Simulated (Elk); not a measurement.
## Eigenvalues along a path: a virtual crystal with nuclear charges 22.69

```
cell (Å)
  0.0000 1.9439 1.9439
  1.9439 0.0000 1.9439
  1.9439 1.9439 0.0000
atom  nuclear charge  fractional position
  1  22.69  0.0000 0.0000 0.0000
```

This is a prototype cell at a chosen volume, and whether it is the ground state is a separate question.

Level of theory: DFT with PBE, scalar-relativistic, in Elk 11.2.3 (with local patches); a Γ-centred 17×17×17 k mesh, Fermi–Dirac smearing of 0.082 eV, R·Kmax = 7.5, lmax = 8, sphere radii Z=22.69 2.40 bohr, no spin polarisation. all-electron APW+lo with Dirac cores.

This run: fcc structure.

Fractional nuclear charges stand for the mean of neighbouring elements (virtual-crystal approximation).

Elk's basis wasn't converged run by run.

Path points, in fractions of the reciprocal vectors: Γ (0.000, 0.000, 0.000), X (0.500, 0.000, 0.500), U (0.625, 0.250, 0.625), K (0.375, 0.375, 0.750), L (0.500, 0.500, 0.500), W (0.500, 0.250, 0.750). The distance column jumps between branches of the path. Levels in eV from the Fermi level; bands 5 to 10, counted from the lowest band of the run. The gap is zero.

```
# k(1/Å) point b5 b6 b7 b8 b9 b10
0.000 Γ -6.63 0.37 0.37 0.37 2.11 2.11
0.231 - -6.39 0.20 0.48 0.48 1.95 2.17
0.462 - -5.69 -0.25 0.80 0.80 1.51 2.31
0.693 - -4.68 -0.84 0.99 1.32 1.32 2.53
0.924 - -3.68 -1.45 0.77 1.98 1.98 2.79
1.154 - -3.19 -1.94 1.38 2.70 2.70 3.02
1.385 - -3.18 -2.26 2.59 3.20 3.33 3.33
1.616 X -3.23 -2.37 3.26 3.26 3.57 3.57
1.807 - -3.12 -2.29 2.24 3.11 3.52 4.73
1.997 - -2.78 -2.05 1.24 2.72 3.38 6.15
2.188 U -2.31 -1.76 0.41 2.24 3.12 7.67
3.177 K -2.31 -1.76 0.41 2.24 3.12 7.67
3.392 - -1.68 -1.58 -0.27 1.74 2.76 6.82
3.606 - -1.89 -0.96 -0.68 1.40 2.32 5.37
3.820 - -2.71 -0.82 -0.29 1.25 1.84 4.23
4.034 - -3.80 -0.72 0.27 1.30 1.38 3.29
4.249 - -4.90 -0.43 0.61 0.97 1.52 2.57
4.463 - -5.82 -0.06 0.63 0.65 1.78 2.20
4.677 - -6.42 0.25 0.44 0.46 2.02 2.12
4.891 Γ -6.63 0.37 0.37 0.37 2.11 2.11
5.125 - -6.38 0.24 0.46 0.46 2.06 2.06
5.358 - -5.68 -0.08 0.63 0.63 2.01 2.01
5.591 - -4.68 -0.37 0.66 0.66 2.21 2.21
5.825 - -3.73 -0.30 0.50 0.50 2.67 2.67
6.058 - -3.23 0.31 0.33 0.33 3.10 3.10
6.291 L -3.13 0.26 0.26 0.76 3.27 3.27
6.482 - -2.99 -0.01 0.38 0.61 3.25 3.69
6.672 - -2.60 -0.59 0.28 0.69 3.19 4.64
6.863 - -2.05 -1.20 -0.12 1.17 3.12 5.80
7.053 - -1.68 -1.47 -0.48 1.62 3.16 7.08
7.243 - -1.98 -1.01 -0.74 1.79 3.41 8.36
7.434 W -2.09 -0.83 -0.83 1.78 3.56 9.15
7.636 - -2.31 -1.49 0.01 2.06 3.58 7.68
7.838 - -2.74 -1.98 1.01 2.62 3.57 6.21
8.040 - -3.10 -2.27 2.14 3.08 3.57 4.78
8.242 X -3.23 -2.37 3.26 3.26 3.57 3.57
```

Cost: the Elk run behind this took 11 s of wall time on one thread of Arm Neoverse V2. The command was `OMP_NUM_THREADS=1 elk`. The host was shared with other jobs.
